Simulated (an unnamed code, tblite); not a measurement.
# CdO with GFN1-xTB from a Python script

These are simulated results from tblite 0.8.0, not measurements. The cell was built from a prototype and was relaxed with r2SCAN in plane waves (unnamed code). Not every such cell is a known phase. All runs are without spin polarisation.

It is hexagonal, P6_3mc (No. 186); conventional cell a = 3.650 Å, c = 5.635 Å, 16.25 Å³ an atom. Cd is surrounded by 4 O at 2.19–2.22 Å; O is surrounded by 4 Cd at 2.19–2.22 Å.

tblite solves periodic systems at the zone centre alone, so the script builds a cluster of 3×3×2 conventional cells (72 atoms), which folds in a coarse mesh of k points.

run.py reads:

```python
import json
from ase import Atoms
from ase.build import make_supercell
from ase.units import Bohr, GPa, Hartree
from tblite.interface import Calculator

atoms = Atoms(['Cd', 'Cd', 'O', 'O'],
              cell=[[3.65006971, 0.0, 0.0], [-1.82503486, 3.1610531, 0.0], [0.0, 0.0, 5.63498581]],
              scaled_positions=[[0.333333333, 0.666666667, -0.009481115], [0.666666667, 0.333333333, 0.490518885], [0.333333333, 0.666666667, 0.384481115], [0.666666667, 0.333333333, 0.884481115]],
              pbc=True)
cluster = make_supercell(atoms, [[3, 0, 0], [0, 3, 0], [0, 0, 2]])
calc = Calculator('GFN1-xTB', cluster.numbers, cluster.positions / Bohr, lattice=cluster.cell[:] / Bohr, periodic=cluster.pbc)
calc.set('temperature', 0.02 / Hartree)
calc.set('max-iter', 150)
res = calc.singlepoint()
levels = res.get('orbital-energies') * Hartree
nv = round(res.get('orbital-occupations').sum() / 2)
cells = len(cluster) // len(atoms)
out = {'energy_per_cell': res.get('energy') * Hartree / cells, 'homo': levels[nv - 1], 'lumo': levels[nv],
       'stress': (-res.get('virial') * Hartree / cluster.get_volume() / GPa).tolist(), 'charges': res.get('charges')[:len(atoms)].tolist(), 'electrons': 2 * nv / cells}
json.dump(out, open('results.json', 'w'))
for key, value in out.items():
    print(key, value)
```

Command: `python run.py`.

Output:

```
------------------------------------------------------------
  cycle        total energy    energy error   density error
------------------------------------------------------------
      1     -125.1225930001  -1.2476500E+02   1.1981076E+00
      2     -14.76181581130   1.1036078E+02   1.4598505E+00
      3     -192.0992624233  -1.7733745E+02   3.2077537E-01
      4     -196.2053141207  -4.1060517E+00   4.1017473E-02
      5     -196.0452865727   1.6002755E-01   6.9302698E-02
      6     -196.1210320551  -7.5745482E-02   6.3209792E-02
      7     -196.1365262784  -1.5494223E-02   5.6025340E-02
      8     -196.2639054340  -1.2737916E-01   2.0127604E-02
      9     -196.2684269988  -4.5215648E-03   1.7362593E-02
     10     -196.2750708881  -6.6438893E-03   1.2159635E-02
     11     -196.2805004008  -5.4295127E-03   3.9725061E-03
     12     -196.2807863620  -2.8596119E-04   2.5428729E-03
     13     -196.2808358770  -4.9515028E-05   1.9614959E-03
     14     -196.2808889974  -5.3120409E-05   7.6569097E-04
     15     -196.2808970199  -8.0224661E-06   5.3298551E-04
     16     -196.2809121351  -1.5115229E-05   3.0976765E-04
     17     -196.2809139561  -1.8209608E-06   2.2233953E-04
     18     -196.2809154520  -1.4958842E-06   1.0304068E-04
     19     -196.2809154887  -3.6718689E-08   8.7496808E-05
     20     -196.2809156936  -2.0488091E-07   6.3180056E-05
     21     -196.2809158750  -1.8137877E-07   3.7083160E-05
     22     -196.2809158936  -1.8625371E-08   3.1687355E-05
     23     -196.2809159316  -3.8039104E-08   1.0970147E-05
------------------------------------------------------------

energy_per_cell -296.7264318128778
homo -18.616565892139924
lumo -18.58231943859162
stress [[9.525661183552225, -0.0009038030237483005, -6.526619688808208e-06], [-0.0009038030237483801, 9.52461751841887, 3.7681456794661364e-06], [-6.526619688797655e-06, 3.7681456794668047e-06, 7.857069349669328]]
charges [0.2514940489426484, 0.2515230621936605, -0.25146566768459566, -0.251416675848118]
electrons 16.0
```

The cycle table is in hartree for the whole cluster, and the lines after it are in eV (the energy for one cell). The printed stress is in GPa and positive in compression, and the pressure is its mean diagonal.

GFN1-xTB gives a gap of 0.03 eV. On the same cell, plane-wave PBE (unnamed code, 12×12×4 k points and the special points) gives no gap at the points read and r2SCAN a gap of 0.18 eV; on shared hosts these took about 11 and 22 core-seconds on the 4-atom cell. Semilocal gaps usually lie below measured ones.

The same script was run on cells scaled at fixed shape and fractional coordinates:

```json
{"volume (Å³/atom)": "14.30", "energy (meV/atom)": "168.4", "pressure (GPa, positive in compression)": "19.72", "gap (eV)": "0.05"}
{"volume (Å³/atom)": "15.28", "energy (meV/atom)": "68.0", "pressure (GPa, positive in compression)": "13.57", "gap (eV)": "0.04"}
{"volume (Å³/atom)": "16.25", "energy (meV/atom)": "0.0", "pressure (GPa, positive in compression)": "8.97", "gap (eV)": "0.03"}
{"volume (Å³/atom)": "17.23", "energy (meV/atom)": "-43.4", "pressure (GPa, positive in compression)": "5.44", "gap (eV)": "0.03"}
{"volume (Å³/atom)": "18.20", "energy (meV/atom)": "-67.8", "pressure (GPa, positive in compression)": "2.68", "gap (eV)": "0.02"}
```

The minimum lies beyond the largest of these volumes.

xTB was fitted mostly to molecules, and a small cluster samples few k points, so gaps, pressures and kinks along a curve can be far from a solid's.

Spin-orbit coupling is left out.
